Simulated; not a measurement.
An input:

```yaml
crystal:
  lattice:
    - [5.5386774363, 0.0, 0.0]
    - [0.0, 5.5386774363, 0.0]
    - [0.0, 0.0, 5.5386774363]
  atoms:
    - { symbol: Cd, position: [1.0, 0.0, 1.0] }
    - { symbol: Cd, position: [0.5, 0.5, 0.5] }
    - { symbol: Cd, position: [0.25, 1.0, 0.5] }
    - { symbol: Cd, position: [0.75, 0.0, 0.5] }
    - { symbol: Cd, position: [0.5, 0.25, 1.0] }
    - { symbol: Cd, position: [0.5, 0.75, 1.0] }
    - { symbol: Cd, position: [0.0, 0.5, 0.25] }
    - { symbol: Cd, position: [0.0, 0.5, 0.75] }
hamiltonian:
  xc: pbesol
  pseudopotentials:
    kind: paw
    paw:
      Cd: "pseudopotentials/Cd.paw"
basis:
  ecutwfc: 420
  fft_grid_basis: typed
kpoints:
  mp_grid: { grid: [6, 6, 6], shift: [0, 0, 0] }
magnetization:
  spin_polarized: false
scf:
  occupations: { method: fermi_dirac, width: 0.1 }
```

Output

```
Warning: the record states the generating functional pbe (its physics header spells it `PBE`), which answers neither for hamiltonian.xc's functional nor for the pbesol family's — results may be inconsistent (PPs are generated against a specific XC)
Engine: dft, x86_64-unknown-linux-gnu
Pseudopotentials: kind: paw
Pseudopotential: Cd, paw, valence charge 20, recommended cutoff 420 eV (normal) 
Functional definition: PBEsol
  exchange = pbesol_x
  correlation = pbesol_c
Crystal: 8 atoms, lattice volume = 169.910 Å³
Basis set: ecut = 420 eV, 3287 PW (Γ)
Bands: 90, of which v1, the nominal top of the filled ones, is band 80 counted from 1 (79 counted from 0)
Symmetry: 48 space group operations
Space group: Pm-3n (ITA 223), of the structure as read, at distance tolerance 5.5e-5 Å
k-points: 20 of 216
Non-local potential: Cd, projectors of the file, l = 0: 3, l = 1: 2, l = 2: 2, l = 3: 1
PAW form: soft (Blöchl's): semilocal exchange-correlation on the pseudo side does not see the compensation charge
PAW frozen core: Cd, regenerated for the run's functional, and the local potential with it (the file was generated under x = pbe(κ = 0.804, μ = 0.2195149727645171), c = pbe(β = 0.06672455060314922))
PAW one-centre angular grid: Cd, 590 points (default); XC on 64 Gauss nodes
Initial density: superposition of atomic densities (neutral atoms: chi_scale 0, normalization atom), corrected by the library's trained network
Initial wavefunctions: pseudopotential atomic-orbital guess
Functional: x = pbesol(κ = 0.804, μ = 0.12345679012345678), c = pbesol(β = 0.046)
SCF iter   1: F=—  HF=-65472.234020 eV  |F-HF|=—  |Δ(HF+E_count)|=         —  Δρ=6.01e-3  dr2=5.17e-2  ethr=1.77e-3  ⟨swp⟩=5.2  Hψ=5788  notcnv=0  defer=12
SCF iter   2: F=—  HF=-65472.220031 eV  |F-HF|=—  |Δ(HF+E_count)|=   1.40e-2  Δρ=1.81e-3  dr2=5.79e-3  ethr=3.23e-5  ⟨swp⟩=2.1  Hψ=3027  notcnv=0  defer=12
SCF iter   3: F=—  HF=-65472.218044 eV  |F-HF|=—  |Δ(HF+E_count)|=   1.99e-3  Δρ=6.07e-4  dr2=5.05e-4  ethr=3.62e-6  ⟨swp⟩=2.0  Hψ=2558  notcnv=0  defer=13
SCF iter   4: F=—  HF=-65472.217881 eV  |F-HF|=—  |Δ(HF+E_count)|=   1.63e-4  Δρ=1.24e-4  dr2=2.15e-5  ethr=3.15e-7  ⟨swp⟩=2.0  Hψ=2705  notcnv=0  defer=13
SCF iter   5: F=—  HF=-65472.217880 eV  |F-HF|=—  |Δ(HF+E_count)|=   1.10e-6  Δρ=3.12e-5  dr2=1.78e-6  ethr=1.35e-8  ⟨swp⟩=2.5  Hψ=3035  notcnv=0  defer=13
SCF iter   6: F=—  HF=-65472.217880 eV  |F-HF|=—  |Δ(HF+E_count)|=   2.58e-7  Δρ=1.01e-5  dr2=1.50e-7  ethr=1.11e-9  ⟨swp⟩=2.0  Hψ=3157  notcnv=0  defer=13
SCF iter   7: F=-65472.217880 eV  HF=-65472.217880 eV  |F-HF|=4.15e-9  |Δ(HF+E_count)|=   4.08e-8  Δρ=2.97e-6  dr2=1.34e-8  ethr=6.25e-11  ⟨swp⟩=2.1  Hψ=3492  notcnv=0
SCF 1 converged in 7 iterations: F = -65472.217880 eV  dr2 = 1.34e-8
SCF converged after 7 iterations
Free energy (F): -65472.217880 eV
Harris-Foulkes:  -65472.217880 eV  (|F-HF|=4.15e-9)
Internal energy: -65472.110616 eV  (E = F + TS)
E sigma→0 (E₀):  -65472.164248 eV
Entropy (-TS):   -0.107263 eV (-13.408 meV/atom)
Fermi energy:    14.703394 eV
--- Per-component energies (eV) ---
  E_band       = -3124.799887
  E_kinetic    = 4040.131472
  E_local      = -23256.134645  (includes V_loc(G=0)·N_el)
  E_nonlocal   = 281.445495
  E_hartree    = 10942.437641
  E_xc         = -1407.705945
  E_vxc        = -1773.734606  (∫ρ·V_xc dr)
  E_paw        = -32100.584104  (= ΣΔE_a)
  E_vpaw       = -4301.369580  (= ΣTr[D̂ρ^β])
  E_aug_tail   = 0.000084  (compensation charges beyond the density's cutoff)
  E_ewald      = -23974.436292
  E_core_change = 2.735678  (= ΣΔE_core)
  E_smearing   = -0.107263  (= −TS)
  E_closure    = -0.000000  (closes the sum)
  Σ components = -65472.217880   (vs F -65472.217880, Δ=0.00e0)
```

Launched by

```sh
dft run input.yaml --threads 4 --pin off --max-ram 8192MiB --backend cpu --events-out ev --progress --plain --runs-dir out
```

On 4 threads of Intel(R) Xeon(R) Platinum 8488C (Sapphire Rapids) (shared host) this took about 3.3 s of wall time and 9.3 s of CPU time, with 0.8 GiB at the peak.
